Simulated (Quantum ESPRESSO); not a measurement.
# AlN (F-43m): modes at Γ and the response to a field

Which modes does AlN (F-43m) have at the zone centre?

Main program and level: Quantum ESPRESSO 7.5; DFT PBE, scalar-relativistic, plane waves, GBRV ultrasoft pseudopotentials.

### 1. Set-up

Symmetry: F-43m, No. 216, cubic system. Conventional cell: a = 4.368 Å, b = 4.368 Å, c = 4.368 Å, α = 90.00°, β = 90.00°, γ = 90.00°. Nearest to Al lie 4 N at 1.89 Å. Nearest to N lie 4 Al at 1.89 Å. Farther neighbours and most contacts between anions are not listed.

Structure file:

```
Al N
1.0
    -2.18399    0.00000    2.18399
     0.00000    2.18399    2.18399
    -2.18399    2.18399    0.00000
Al N
1 1
Direct
  0.00000 0.00000 0.00000
  0.75000 0.75000 0.75000
```

### 2. A probe with smearing

Before anything dear is run, a loose run with smearing shows whether this is a metal and how far the cell is from rest.

File probe.in:

```
&CONTROL
  calculation = 'scf'
  prefix      = 'x'
  outdir      = './tmp'
  pseudo_dir  = './pseudo'
  tprnfor     = .true.
  tstress     = .true.
  verbosity   = 'high'
/
&SYSTEM
  ibrav       = 2
  celldm(1)   = 8.25429937
  nat         = 2
  ntyp        = 2
  ecutwfc     = 55.0
  ecutrho     = 440.0
  occupations = 'smearing'
  smearing    = 'gaussian'
  degauss     = 0.01
/
&ELECTRONS
  conv_thr         = 1.0d-07
  mixing_beta      = 0.7
  electron_maxstep = 100
/
ATOMIC_SPECIES
 Al     26.9815  Al.upf
 N      14.0070  N.upf
ATOMIC_POSITIONS crystal
 Al     0.000000000   0.000000000   0.000000000
 N      0.750000000   0.750000000   0.750000000
K_POINTS automatic
 8 8 8 0 0 0
```

Command:

```bash
> OMP_NUM_THREADS=1 mpirun -n 4 pw.x -nk 4 -in probe.in > probe.out
```

What it wrote:

```text
[banners, grids, parts of the stress and lines that vanish by symmetry left out]
Program PWSCF v.7.5
     bravais-lattice index     =            2
     lattice parameter (alat)  =       8.2543  a.u.
[...]
kinetic-energy cutoff     =      55.0000  Ry
     charge density cutoff     =     440.0000  Ry
     scf convergence threshold =      1.0E-07
[...]
Exchange-correlation= SLA  PW   PBE  PBE
                           (   1   4   3   4   0   0   0)
[...]
24 Sym. Ops. (no inversion) found
[...]
(     0          1          0      )
                  (     0          0          1      )
[...]
(  0.0000000  1.0000000  0.0000000 )
                  (  0.0000000  0.0000000  1.0000000 )
[...]
(     1          0         -1      )
                  (     0          0         -1      )
[...]
(  0.0000000  1.0000000  0.0000000 )
[...]
(    -1          0          1      )
                  (    -1          0          0      )
[...]
(  0.0000000  0.0000000  1.0000000 )
                  (  0.0000000 -1.0000000  0.0000000 )
[...]
number of k points=    29  Gaussian smearing, width (Ry)=  0.0100
[...]
End of self-consistent calculation
[...]
the Fermi energy is     9.3498 ev
!    total energy              =     -27.04735980 Ry
[...]
convergence has been achieved in   9 iterations
[...]
atom    1 type  1   force =     0.00000000    0.00000000    0.00000000
     atom    2 type  2   force =     0.00000000    0.00000000    0.00000000
[...]
Total force =     0.000000     Total SCF correction =     0.000000
[...]
total   stress  (Ry/bohr**3)                   (kbar)     P=       52.50
[...]
XML data file, charge density, pseudopotentials, collected wavefunctions

   JOB DONE.
```

Wall time 2 s (4 MPI ranks of Arm Neoverse V2, shared host); 7.7 s of CPU time.

Read from the output:

```
volume per atom   : 10.42 Å³
pressure          : 5.25 GPa
gap on the k-mesh : 3.312 eV
```

A gap of 3.3 eV opens on this mesh, so the crystal is taken as an insulator; the start stands at 5.2 GPa.

### 3. Relaxing the cell and atoms

The relaxation runs at a cutoff a fifth above that of the response, since stress converges more slowly with the basis than frequencies do. Forces and stress are brought to rest with tight thresholds.

File relax.in:

```
&CONTROL
  calculation   = 'vc-relax'
  prefix        = 'x'
  outdir        = './tmp'
  pseudo_dir    = './pseudo'
  tprnfor       = .true.
  tstress       = .true.
  forc_conv_thr = 2.0d-05
  etot_conv_thr = 1.0d-07
  nstep         = 40
/
&SYSTEM
  ibrav       = 2
  celldm(1)   = 8.25429937
  nat         = 2
  ntyp        = 2
  ecutwfc     = 66
  ecutrho     = 528.0
  occupations = 'fixed'
  nbnd        = 6
/
&ELECTRONS
  conv_thr         = 1.0d-11
  mixing_beta      = 0.7
  electron_maxstep = 100
/
&IONS
/
&CELL
  press_conv_thr = 0.2
/
ATOMIC_SPECIES
 Al     26.9815  Al.upf
 N      14.0070  N.upf
ATOMIC_POSITIONS crystal
 Al     0.000000000   0.000000000   0.000000000
 N      0.750000000   0.750000000   0.750000000
K_POINTS automatic
 8 8 8 0 0 0
```

Command:

```bash
> OMP_NUM_THREADS=1 mpirun -n 4 pw.x -nk 4 -in relax.in > relax.out
```

What it wrote:

```text
[banners, grids, parts of the stress and lines that vanish by symmetry left out]
[banner, memory and clock lines left out]
Program PWSCF v.7.5

[...]
kinetic-energy cutoff     =      66.0000  Ry
     charge density cutoff     =     528.0000  Ry
     scf convergence threshold =      1.0E-11
[...]
energy convergence thresh.=      1.0E-07
     force convergence thresh. =      2.0E-05
     press convergence thresh. =      2.0E-01
     Exchange-correlation= SLA  PW   PBE  PBE
                           (   1   4   3   4   0   0   0)
[...]
24 Sym. Ops. (no inversion) found
[...]
number of k points=    29
[...]
End of self-consistent calculation
[...]
highest occupied, lowest unoccupied level (ev):     6.9632   10.2754
!    total energy              =     -27.04753761 Ry
[...]
convergence has been achieved in  16 iterations
[...]
atom    1 type  1   force =    -0.00000000   -0.00000000    0.00000000
     atom    2 type  2   force =     0.00000000   -0.00000000    0.00000000
     Total force =     0.000000     Total SCF correction =     0.000000
[...]
total   stress  (Ry/bohr**3)                   (kbar)     P=       53.64
[...]
number of bfgs steps    =   0
[...]
CELL_PARAMETERS (alat=  8.25429937)
[...]
ATOMIC_POSITIONS (crystal)
Al               0.0000000000       -0.0000000000       -0.0000000000
N                0.7500000000        0.7500000000        0.7500000000
[...]
New effective cutoffs (rho, wfc):  516.66   64.80
[...]
End of self-consistent calculation
[...]
highest occupied, lowest unoccupied level (ev):     6.6821    9.9803
!    total energy              =     -27.04820767 Ry
[...]
convergence has been achieved in   8 iterations
[...]
atom    1 type  1   force =     0.00000000    0.00000000    0.00000000
     atom    2 type  2   force =     0.00000000   -0.00000000    0.00000000
     Total force =     0.000000     Total SCF correction =     0.000000
[...]
total   stress  (Ry/bohr**3)                   (kbar)     P=       -1.62
[...]
number of bfgs steps    =   1
[...]
CELL_PARAMETERS (alat=  8.25429937)
[...]
ATOMIC_POSITIONS (crystal)
Al               0.0000000000       -0.0000000000       -0.0000000000
N                0.7500000000        0.7500000000        0.7500000000
[...]
New effective cutoffs (rho, wfc):  516.94   64.83
[...]
End of self-consistent calculation
[...]
highest occupied, lowest unoccupied level (ev):     6.6904    9.9890
!    total energy              =     -27.04820834 Ry
[...]
convergence has been achieved in   7 iterations
[...]
atom    1 type  1   force =    -0.00000000    0.00000000    0.00000000
     atom    2 type  2   force =     0.00000000   -0.00000000   -0.00000000
     Total force =     0.000000     Total SCF correction =     0.000000
[...]
total   stress  (Ry/bohr**3)                   (kbar)     P=       -0.06
[...]
number of bfgs steps    =   2
[...]
small trust_radius: resetting bfgs history
[...]
CELL_PARAMETERS (alat=  8.25429937)
[...]
ATOMIC_POSITIONS (crystal)
Al               0.0000000000        0.0000000000        0.0000000000
N                0.7500000000        0.7500000000        0.7500000000
[...]
New effective cutoffs (rho, wfc):  516.95   64.83
[...]
End of self-consistent calculation
[...]
highest occupied, lowest unoccupied level (ev):     6.6907    9.9893
!    total energy              =     -27.04820834 Ry
[...]
convergence has been achieved in   5 iterations
[...]
atom    1 type  1   force =    -0.00000000   -0.00000000   -0.00000000
     atom    2 type  2   force =    -0.00000000    0.00000000   -0.00000000
     Total force =     0.000000     Total SCF correction =     0.000000
[...]
total   stress  (Ry/bohr**3)                   (kbar)     P=       -0.00
[...]
bfgs converged in   4 scf cycles and   3 bfgs steps
[...]
End of BFGS Geometry Optimization
     Final enthalpy           =     -27.0482083416 Ry
     File ./tmp/x.bfgs deleted, as requested
[...]
CELL_PARAMETERS (alat=  8.25429937)
[...]
ATOMIC_POSITIONS (crystal)
Al               0.0000000000        0.0000000000        0.0000000000
N                0.7500000000        0.7500000000        0.7500000000
[...]
Final scf calculation at the relaxed structure.
[...]
kinetic-energy cutoff     =      66.0000  Ry
     charge density cutoff     =     528.0000  Ry
     scf convergence threshold =      1.0E-13
[...]
press convergence thresh. =      2.0E-01
     Exchange-correlation= SLA  PW   PBE  PBE
                           (   1   4   3   4   0   0   0)
[...]
24 Sym. Ops. (no inversion) found
[...]
number of k points=    29
[...]
End of self-consistent calculation
[...]
highest occupied, lowest unoccupied level (ev):     6.6907    9.9893
!    total energy              =     -27.04821162 Ry
[...]
convergence has been achieved in  19 iterations
[...]
atom    1 type  1   force =    -0.00000000   -0.00000000   -0.00000000
     atom    2 type  2   force =    -0.00000000   -0.00000000    0.00000000
     Total force =     0.000000     Total SCF correction =     0.000000
[...]
total   stress  (Ry/bohr**3)                   (kbar)     P=        0.07
[...]
XML data file, charge density, pseudopotentials, collected wavefunctions
```

Run time: 8.1 s. Hardware: 4 MPI ranks; 32 s of CPU time.

Relaxation path:

| step | energy less that of the first step (eV) | largest force (eV/Å) | pressure (GPa) | volume (Å³) |
| --- | --- | --- | --- | --- |
| 1 | 0.0000 | 0.0000 | 5.36 | 20.83 |
| 2 | -0.0091 | 0.0000 | -0.16 | 21.41 |
| 3 | -0.0091 | 0.0000 | -0.01 | 21.39 |
| 4 | -0.0091 | 0.0000 | 0.00 | 21.39 |
| 5 | -0.0092 | 0.0000 | 0.01 | 21.39 |

| conventional cell, symmetrised | before | after | change |
| --- | --- | --- | --- |
| a (Å) | 4.368 | 4.407 | +0.9 % |
| b (Å) | 4.368 | 4.407 | +0.9 % |
| c (Å) | 4.368 | 4.407 | +0.9 % |
| volume (Å³/atom) | 10.42 | 10.70 | +2.7 % |

Final coordinates:

```cif
data_structure
_symmetry_space_group_name_H-M 'P 1'
_symmetry_Int_Tables_number 1
_cell_length_a 3.1159
_cell_length_b 3.1159
_cell_length_c 3.1159
_cell_angle_alpha 60.000
_cell_angle_beta 60.000
_cell_angle_gamma 60.000
_cell_volume 21.39
loop_
_atom_site_label
_atom_site_type_symbol
_atom_site_fract_x
_atom_site_fract_y
_atom_site_fract_z
_atom_site_occupancy
Al1 Al 0.00000 0.00000 0.00000 1
N2 N 0.75000 0.75000 0.75000 1
```

The last row of the table of steps is pw.x's closing run on a basis chosen anew for the final cell, so its energy can jump.

Read from the output:

```
volume per atom   : 10.70 Å³
pressure          : 0.007000 GPa
gap on the k-mesh : 3.299 eV
```

The volume changes by +2.7 % from the cell with which this run began.

### 4. Self-consistent run for the response

The response is built on this ground state, so it is converged far tighter than an energy would need. With a gap, occupations are fixed, which also allows the response to an electric field.

File scf.in:

```
&CONTROL
  calculation = 'scf'
  prefix      = 'x'
  outdir      = './tmp'
  pseudo_dir  = './pseudo'
  tprnfor     = .true.
  tstress     = .true.
/
&SYSTEM
  ibrav       = 2
  celldm(1)   = 8.32721651
  nat         = 2
  ntyp        = 2
  ecutwfc     = 55.0
  ecutrho     = 440.0
  occupations = 'fixed'
  nbnd        = 6
/
&ELECTRONS
  conv_thr         = 1.0d-12
  mixing_beta      = 0.7
  electron_maxstep = 100
/
ATOMIC_SPECIES
 Al     26.9815  Al.upf
 N      14.0070  N.upf
ATOMIC_POSITIONS crystal
 Al     0.000000000   0.000000000   0.000000000
 N      0.750000000   0.750000000   0.750000000
K_POINTS automatic
 8 8 8 0 0 0
```

Command:

```bash
> OMP_NUM_THREADS=1 mpirun -n 4 pw.x -nk 4 -in scf.in > scf.out
```

What it wrote:

```text
[banners, grids, parts of the stress and lines that vanish by symmetry left out]
[banner, memory and clock lines left out]
Program PWSCF v.7.5

[...]
kinetic-energy cutoff     =      55.0000  Ry
     charge density cutoff     =     440.0000  Ry
     scf convergence threshold =      1.0E-12
[...]
Exchange-correlation= SLA  PW   PBE  PBE
                           (   1   4   3   4   0   0   0)
[...]
24 Sym. Ops. (no inversion) found
[...]
number of k points=    29
[...]
End of self-consistent calculation
[...]
highest occupied, lowest unoccupied level (ev):     6.6910    9.9894
!    total energy              =     -27.04803365 Ry
[...]
convergence has been achieved in  17 iterations
[...]
atom    1 type  1   force =     0.00000000    0.00000000   -0.00000000
     atom    2 type  2   force =     0.00000000   -0.00000000    0.00000000
     Total force =     0.000000     Total SCF correction =     0.000000
[...]
total   stress  (Ry/bohr**3)                   (kbar)     P=       -1.06
[...]
XML data file, charge density, pseudopotentials, collected wavefunctions
```

The job ended after 2.6 s (4 MPI ranks).

This step gave:

* pressure: -0.1060 GPa
* gap on the k-mesh: 3.298 eV

The cell stands at -0.11 GPa, close enough for phonons.

(Continued in part 2 of 5.)

[Host names and launcher messages were left out of these logs when they were recorded.]

[Logs are printed without paths, hosts, clocks, repeated set-up lines and the standing remarks that a program may print on its own settings, such as how far it seeks lower states.]

[Hosts, paths, dates, database ids (printed as entryN), source tags and the programs' standing remarks are cut or masked in the printed files.]
